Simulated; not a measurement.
# An added As started as a split pair with an As atom in zincblende InAs, 65 atoms, charge 0

The calculation used an electronic-structure code, DFT, PBEsol, PAW, plane waves.

Command:

```sh
dft run in.yaml --threads 8 --pin off --max-ram 118750MiB --runs-dir r --events-out ev --progress --plain --backend cuda --devices 0, --max-vram 170GiB
```

The input less its lattice and atoms (starting moments on atoms near the defect: 1 μB in all):

```yaml
crystal:
  symmetry: { detect: false }
kpoints:
  mp_grid: { grid: [1, 1, 1], shift: [0.25, 0.25, 0.25] }
hamiltonian:
  xc: pbesol
magnetization:
  spin_polarized: true
scf:
  occupations: { method: fermi_dirac, width: 0.01 }
relax:
  f_tol: 0.03
  max_steps: 80
  escape_saddle: false
  adjacent_minimum: "off"
output:
  forces: true
  eigenvalues: true
  populations: true
```

Start:

```
In As
1.0
    12.17468    0.00000    0.00000
     0.00000   12.17468    0.00000
     0.00000    0.00000   12.17468
In As
32 33
Direct
  0.99905 0.99906 0.00318
  0.00011 0.00052 0.50192
  0.99952 0.49746 0.99757
  0.00019 0.50001 0.49986
  0.50142 0.00264 0.99938
  0.50083 0.99564 0.49705
  0.50008 0.50120 0.99966
  0.49887 0.50045 0.50004
  0.24653 0.24799 0.99693
  0.25062 0.24975 0.49958
  0.25235 0.75072 0.00072
  0.25141 0.74714 0.50183
  0.75233 0.24749 0.99662
  0.74876 0.25208 0.50038
  0.75093 0.75063 0.00199
  0.74977 0.74852 0.50299
  0.25011 0.99944 0.24849
  0.24731 0.00011 0.74675
  0.25076 0.49982 0.25321
  0.24893 0.50014 0.75063
  0.75074 0.99785 0.25381
  0.74772 0.00139 0.74876
  0.75055 0.50117 0.25293
  0.75067 0.49974 0.75105
  0.00153 0.24949 0.25066
  0.00137 0.24957 0.75110
  0.00085 0.75138 0.25190
  0.00212 0.75021 0.74960
  0.49857 0.25050 0.25172
  0.49965 0.25163 0.75227
  0.50065 0.74983 0.24939
  0.50078 0.75086 0.74890
  0.12693 0.12692 0.12299
  0.12582 0.12419 0.62512
  0.12588 0.62613 0.12367
  0.12502 0.62486 0.62492
  0.62590 0.12670 0.12382
  0.62807 0.12406 0.62477
  0.62747 0.62744 0.12489
  0.54797 0.54855 0.62648
  0.37591 0.37686 0.12453
  0.37576 0.37465 0.62569
  0.37216 0.87434 0.12472
  0.37539 0.87495 0.62470
  0.87348 0.37628 0.12576
  0.87288 0.37840 0.62411
  0.87518 0.87308 0.12709
  0.87626 0.87569 0.62362
  0.37754 0.12494 0.37841
  0.37500 0.12399 0.87589
  0.37615 0.62536 0.37529
  0.37533 0.62431 0.87725
  0.87323 0.12598 0.37811
  0.87609 0.12556 0.87461
  0.87306 0.62521 0.37275
  0.87669 0.62648 0.87494
  0.12510 0.37436 0.37619
  0.12714 0.37357 0.87502
  0.12374 0.87332 0.37521
  0.12631 0.87666 0.87767
  0.62506 0.37647 0.37363
  0.62519 0.37512 0.87583
  0.62490 0.87785 0.37284
  0.62804 0.87567 0.87789
  0.69925 0.70050 0.62200
```

Steps:

```json
{"step": "start", "energy less the first (eV)": "0.000", "largest force component (eV/Å)": "39.687"}
{"step": "1", "energy less the first (eV)": "-15.954", "largest force component (eV/Å)": "9.411"}
{"step": "2", "energy less the first (eV)": "-19.344", "largest force component (eV/Å)": "3.206"}
{"step": "3", "energy less the first (eV)": "-20.092", "largest force component (eV/Å)": "1.177"}
{"step": "4", "energy less the first (eV)": "-20.263", "largest force component (eV/Å)": "0.081"}
{"step": "5", "energy less the first (eV)": "-20.269", "largest force component (eV/Å)": "0.123"}
{"step": "6", "energy less the first (eV)": "-20.271", "largest force component (eV/Å)": "0.011"}
```

A structure on the way, about -19.34 eV from the start:

```xyz
65
Lattice="12.1747 0.0000 0.0000 0.0000 12.1747 0.0000 0.0000 0.0000 12.1747" Properties=species:S:1:pos:R:3 pbc="T T T"
In    0.0006   12.1708    0.0166
In    0.0246    0.0293    6.0880
In    0.0060    6.0684    0.0129
In    0.0059    6.0939    6.0916
In    6.0897    0.0300    0.0179
In    6.1041   12.1641    6.0736
In    6.0832    6.0885    0.0011
In    5.9852    5.9905    5.9266
In    3.0313    3.0310   12.1582
In    3.0151    3.0014    6.0718
In    3.0459    9.1351    0.0191
In    3.0468    9.1117    6.0994
In    9.1477    3.0166   12.1681
In    9.1178    3.0455    6.0981
In    9.1454    9.1421    0.0142
In    9.2454    9.2299    5.9035
In    3.0468   12.1702    3.0353
In    3.0277    0.0066    9.1205
In    3.0341    6.0816    3.0341
In    3.0599    6.0698    9.1213
In    9.1390    0.0189    3.0444
In    9.1336   12.1740    9.1038
In    9.1435    6.0940    3.0332
In    9.1818    6.0450    9.1861
In    0.0052    3.0472    3.0414
In    0.0077    3.0397    9.1408
In    0.0352    9.1423    3.0317
In    0.0037    9.1545    9.1195
In    6.0727    3.0340    3.0243
In    6.0693    3.0669    9.1286
In    6.0918    9.1384    3.0087
In    6.0524    9.1884    9.1794
As    1.5287    1.5306    1.5206
As    1.5203    1.5204    7.6192
As    1.5293    7.6102    1.5170
As    1.5247    7.6052    7.6219
As    7.6248    1.5325    1.5256
As    7.6032    1.5220    7.6192
As    7.6204    7.6152    1.5105
As    6.7628    6.7611    7.9571
As    4.5574    4.5641    1.5124
As    4.4876    4.4840    7.5629
As    4.5566   10.6605    1.5154
As    4.5652   10.6588    7.5899
As   10.6491    4.5554    1.5233
As   10.6531    4.5701    7.5950
As   10.6601   10.6563    1.5398
As   10.7135   10.7082    7.5694
As    4.5763    1.5111    4.5654
As    4.5688    1.5180   10.6480
As    4.5574    7.6222    4.5296
As    4.5468    7.6126   10.6808
As   10.6554    1.5405    4.5737
As   10.6592    1.5121   10.6496
As   10.6858    7.6042    4.5131
As   10.6870    7.6187   10.6756
As    1.5192    4.5653    4.5690
As    1.5309    4.5645   10.6530
As    1.5299   10.6516    4.5708
As    1.5300   10.6562   10.6642
As    7.6205    4.5518    4.5223
As    7.6143    4.5424   10.6819
As    7.6040   10.6893    4.5138
As    7.6252   10.6865   10.6902
As    8.4526    8.4728    7.9332
```

End:

```
In As
1.0
    12.17468    0.00000    0.00000
     0.00000   12.17468    0.00000
     0.00000    0.00000   12.17468
In As
32 33
Direct
  0.00095 0.00072 0.99731
  0.00494 0.00478 0.49707
  0.00434 0.49998 0.00241
  0.00142 0.50173 0.49789
  0.50009 0.00425 0.00257
  0.50185 0.00131 0.49790
  0.50018 0.49998 0.99688
  0.49454 0.49429 0.49261
  0.24968 0.24951 0.99901
  0.24433 0.24419 0.49631
  0.24344 0.74859 0.00211
  0.24946 0.74885 0.49829
  0.74881 0.24321 0.00224
  0.74898 0.24929 0.49829
  0.75046 0.75030 0.99795
  0.75572 0.75572 0.48428
  0.25095 0.99931 0.24728
  0.25068 0.00003 0.75040
  0.25236 0.49857 0.25056
  0.25144 0.49696 0.74615
  0.75257 0.00004 0.24876
  0.75322 0.99877 0.74492
  0.75146 0.49939 0.24408
  0.76143 0.48830 0.76109
  0.99949 0.25084 0.24725
  0.00022 0.25056 0.75037
  0.00021 0.75235 0.24872
  0.99885 0.75302 0.74482
  0.49868 0.25224 0.25056
  0.49709 0.25124 0.74615
  0.49950 0.75127 0.24408
  0.48870 0.76145 0.76106
  0.12490 0.12474 0.12387
  0.12488 0.12473 0.62740
  0.12534 0.62443 0.13003
  0.12546 0.62485 0.62423
  0.62463 0.12519 0.13014
  0.62501 0.12529 0.62424
  0.62500 0.62485 0.12149
  0.55677 0.55633 0.68715
  0.37536 0.37524 0.12274
  0.36773 0.36758 0.61706
  0.37311 0.87502 0.12076
  0.37391 0.87683 0.62091
  0.87521 0.37301 0.12075
  0.87698 0.37374 0.62089
  0.87598 0.87582 0.12237
  0.88046 0.88035 0.61598
  0.37455 0.12419 0.37292
  0.37556 0.12578 0.87448
  0.37654 0.62750 0.37191
  0.36804 0.62492 0.87845
  0.87625 0.12646 0.37350
  0.87453 0.12418 0.87334
  0.87717 0.62329 0.36879
  0.88128 0.62606 0.87761
  0.12432 0.37444 0.37293
  0.12597 0.37543 0.87447
  0.12658 0.87606 0.37351
  0.12431 0.87427 0.87326
  0.62770 0.37635 0.37185
  0.62502 0.36767 0.87861
  0.62335 0.87708 0.36871
  0.62626 0.88131 0.87781
  0.69879 0.69887 0.67971
```

The run converged.

Time: 12 s of wall time on one NVIDIA GB200 with 8 processor threads, on a host shared with other runs; peak host memory 2.4 GiB.

Q: How much energy did the relaxation gain, and which atom moved most?

A: 20.27 eV in 6 steps, from a start with small random displacements (neighbours that lie too close to an added atom are first pushed off); atom 40 (As) moved 0.75 Å, the median atom 0.07 Å (drift of the whole cell removed).

The moment started at 1 μB and ended at 1.0 μB; no other spin state is shown. The one k point has no symmetry partners, which can distort the end along one axis.
